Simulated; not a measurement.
The computed numbers are results of PBE, scalar-relativistic (no spin polarisation) in a plane-wave PAW code at 420 eV, 10×10×8 k-mesh, Gaussian smearing of 0.05 eV. The datasets are the program's generated set soft_2.

A compound XSi2 has these computed properties.

```
Space group                                           : P6/mmm (No. 191)
Conventional cell                                     : a = 4.125 Å, b = 4.125 Å, c = 4.165 Å, α = 90.00°, β = 90.00°, γ = 120.00°
Volume                                                : 20.46 Å³/atom
Band gap                                              : zero (metallic)
Density of states at the Fermi level                  : 0.42 states/(eV·atom)
Bader charges                                         : X 1.53; Si -0.77 e
f electrons (orthogonalised atomic orbitals)          : X 0.67
Formation energy from the elements (0 K, uncorrected) : -0.61 eV/atom
Bulk modulus (Birch–Murnaghan)                        : 109 GPa
Pressure derivative B0′                               : 5.6
```

Sites: X on 1a, Si on 2d.

Task: Which element is X?
A. Ra
B. Pa
C. Ac
D. Th

Result: D. X is Th, so the compound is ThSi2.

The start was a prototype's sites filled with these elements; the Crystallography Open Database holds the compound in this structure.

For elements this heavy, spin–orbit coupling would shift levels and gaps; it isn't included here.

Wall-clock times with 3 atoms in the input, where recorded: PBE fixed-volume relaxation (7 runs), 4 to 7.3 s each; PBE single point, 15 s. They ran on 2 threads (processor not recorded). Launch command: `dft run input.yaml --threads 2 --pin off --max-ram 2662MiB --backend cpu --events-out ev --progress --plain --runs-dir out`. Each time covers all that its run computed. The program was a development build.
